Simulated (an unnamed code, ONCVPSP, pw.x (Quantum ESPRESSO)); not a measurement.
## Si: does the ONCV potential hold in the solid?

* Element: silicon
* Generator: ONCVPSP 4.0.1.1 (patched build)
* Type: optimised norm-conserving Vanderbilt (ONCV)
* Functional: PBEsol
* Relativity: scalar-relativistic
* Frozen core: [Ne]
* Valence charge: 4
* Reference configuration: 3s2 3p2
* Partial waves: 3s: rc 1.55 bohr, ncon 4, nbas 8, qcut 5 1/bohr, 1 projector; 3p: rc 2.15 bohr, ncon 5, nbas 10, qcut 3.5 1/bohr, 3 projectors, debl 3.3 Ha; d scattering state at 0.14 Ha: rc 1.90 bohr, ncon 5, nbas 9, qcut 4.2 1/bohr, 2 projectors, debl 4 Ha
* Local potential: polynomial inside 1.10 bohr (lpopt 5, dvloc0 6 Ha)
* Core correction: none

Crystal test: diamond Si in pw.x 7.5, no spin, 9³ k-points, Fermi–Dirac smearing 0.01 Ry, cutoffs 35/140 Ry. The reference is all-electron LAPW (unnamed code) with the same functional, mesh and smearing; V0 and B0 come from Birch–Murnaghan fits to the pressures at five volumes. Errors are pseudo minus all-electron; Δ is the rms difference of the E(V) curves that follow from these fits, minima aligned, over ±6 % about the mean V0. Mesh and smearing are coarse, so the numbers serve the comparison and aren't converged zero-temperature values; the lattice is a test structure that the element need not adopt.

All-electron: a0 = 5.432 Å (V0 = 20.04 Å³/atom), B0 = 93.4 GPa.

Q: How far does the potential miss the all-electron equation of state?

A: mean pressure error (GPa): -0.16; a0 (Å): 5.429; a0 error (%): -0.05; B0 error (%): -1.1; Δ (meV/atom): 0.7.

```
V (Å³/atom)  P all-electron (GPa)  P pseudo (GPa)
     19.005                  5.52            5.26
     19.505                  2.66            2.46
     20.005                  0.14           -0.01
     20.505                 -2.06           -2.18
     21.005                 -4.00           -4.08
```

Q: At the middle volume, how do free energy and pressure move when the wave cutoff is lowered (ecutrho kept at four times it)?

A:

| cutoff (Ry) | shift of F (meV/atom) | shift of P (GPa) |
| --- | --- | --- |
| 16 | +51.9 | -1.82 |
| 21 | +6.5 | -0.23 |
| 28 | +1.1 | -0.00 |

The run at the middle volume (35 k-points, 7 iterations) took about 4.2 s on one core of a shared host (Neoverse-V2, 96 threads, 742 GiB, load 83).
